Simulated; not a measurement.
**Is this BeAs structure a true minimum?**

The cell was found from a structure generator's guess, not taken from experiment.

All numbers below come from DFT PBE, scalar-relativistic, plane waves, PAW. Plane waves to 420 eV, a k mesh through Γ of 14×14×6 on the computed 4-atom cell and Gaussian smearing (0.10 eV); no spin polarisation.

The cell below (4 atoms, space group P4/nmm (No. 129)) is relaxed within its symmetry.

```xyz
4
Lattice="3.2282 0.0000 0.0000 0.0000 3.2282 0.0000 0.0000 0.0000 7.5754" Properties=species:S:1:pos:R:3 pbc="T T T"
Be    0.0000    0.0000    0.0000
Be    1.6141    1.6141    0.0000
As    0.0000    1.6141    1.6733
As    1.6141    0.0000    5.9020
```

For the test a repeat of it with 8 atoms (edges 3.23, 6.46, 7.58 Å) was strained at random (σ = 1.5 % a component), the atoms were moved at random (σ = 0.10 Å), and all was relaxed again on a coarse 6×4×4 mesh (in the run’s order of axes) with 0.20 eV smearing, with no symmetry imposed.

No dispersion correction is applied, so the spacing and binding between layers, chains or molecules are poorly described.

Task: What happens?

Result: It doesn't return. The energy falls by 52 meV/atom on that mesh, the volume changes by -1.2 %, and the end has space group Pmmn (No. 59) at a loose tolerance. Relaxed again on a 16×14×6 mesh with 0.10 eV smearing, the new structure lies 36 meV/atom below the first (mesh in the axes of the run's cell; the cell below is made exact in the group named). Space group Pmmn (No. 59), orthorhombic, a = 2.852 Å, b = 3.610 Å, c = 7.557 Å. Be is surrounded by 4 As at 2.32–2.38 Å, 4 Be at 2.34 Å and 2 Be at 2.85 Å; As is surrounded by 4 Be at 2.32–2.38 Å and 2 As at 2.85 Å.

```yaml
crystal:
  lattice:
    - [2.85213, 0.00000, 0.00000]
    - [0.00000, 3.60954, 0.00000]
    - [0.00000, 0.00000, 7.55655]
  atoms:
    - { symbol: Be, position: [0.00000, 0.00000, 0.97052] }
    - { symbol: Be, position: [0.50000, 0.50000, 0.02948] }
    - { symbol: As, position: [0.50000, 0.00000, 0.22233] }
    - { symbol: As, position: [0.00000, 0.50000, 0.77767] }
```

Wall times, where recorded: PBE single point (8 atoms), 13 s; PBE cell relaxation (3 runs, 4 to 8 atoms), 27 s to 6 min each. They ran on one thread of Arm Neoverse V2. Launch command: `dft run input.yaml --threads 1 --pin off --max-ram 3072MiB --backend cpu --events-out ev --progress --plain --runs-dir out`. The times give a sense of scale, and aren't a controlled comparison. The hosts were shared with other jobs. The program was a development build.
